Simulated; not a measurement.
Method: DFT PBE, scalar-relativistic, plane waves, PAW. Settings: cutoff 420 eV, Γ-centred meshes spaced at most about 0.3 Å⁻¹, and about 0.25 Å⁻¹ or finer for metals (2π included), Gaussian smearing. Spin is collinear in cells that carry moments; the others ran without spin or lost their moments.

Each guess is relaxed in cell and atoms at zero pressure, on a coarse mesh first where it starts far from rest and then on a converged one. The steps can't lower the symmetry of the start, but it can rise. Energies are static (0 K, no zero-point motion).

Two unrelaxed guesses for VSb₃O:

A. (collinear spin from parallel moments)

```xyz
5
Lattice="4.4936 0.0000 0.0000 0.0000 4.4936 0.0000 0.0000 0.0000 4.5689" Properties=species:S:1:pos:R:3 pbc="T T T"
V     2.2468    2.2468    2.2845
Sb    2.2468    2.2468    0.2010
Sb    2.2468    0.0000    2.4672
Sb    0.0000    2.2468    2.4672
O     0.0000    0.0000    0.0822
```

B. (collinear spin from parallel moments)

```xyz
5
Lattice="4.6089 0.0000 0.0000 0.0000 4.6089 0.0000 0.0000 0.0000 4.6089" Properties=species:S:1:pos:R:3 pbc="T T T"
V     2.3045    2.3045    2.3045
Sb    2.3045    2.3045    0.0000
Sb    2.3045    0.0000    2.3045
Sb    0.0000    2.3045    2.3045
O     0.0000    0.0000    0.0000
```

Question: Do they relax into the same structure? If not, which is lower?

Answer: No. A ends lower, by 0.42 eV/atom. A: P4mm at 18.5 Å³/atom → P4/mmm at 25.8 Å³/atom; B: Pm-3m at 19.6 Å³/atom → Pm-3m (antiperovskite type) at 24.5 Å³/atom. Counting Sb or V atoms around O (for each partner element, those within 1.25 times its shortest distance or 1.15 times the sum of covalent radii, where it is the nearest in units of that sum or under 1.3; the shortest distance is added where it is long for a bond), the end of A has O 4 from 2.5 Å and the end of B has O 12 from 3.5 Å. End of A. Conventional cell: a = 5.046 Å, c = 5.076 Å. Around V lie 6 Sb at 2.52–2.54 Å; Sb on a site of symmetry 4/mmm has 2 V at 2.54 Å; around O lie 4 Sb at 2.52 Å; 1 more site not described. End of B. Conventional cell: a = 4.968 Å. Around V lie 6 Sb at 2.48 Å; around Sb lie 2 V at 2.48 Å, 4 O at 3.51 Å and 8 Sb at 3.51 Å; around O lie 12 Sb at 3.51 Å (long contacts).

Ends held by symmetry can be saddle points. Neither end is the lowest form computed: that has space group P-6m2 (No. 187) and lies 58 meV/atom below the better end. Even the lowest of the cells shown lies +0.05 eV/atom against the elements. Spin–orbit coupling, which can matter for Sb, is left out. No Hubbard U is applied to the 3d shell of V. The magnetic state reached may not be the lowest. Some candidate types were left out of the draw beforehand, so a known form may be missing.
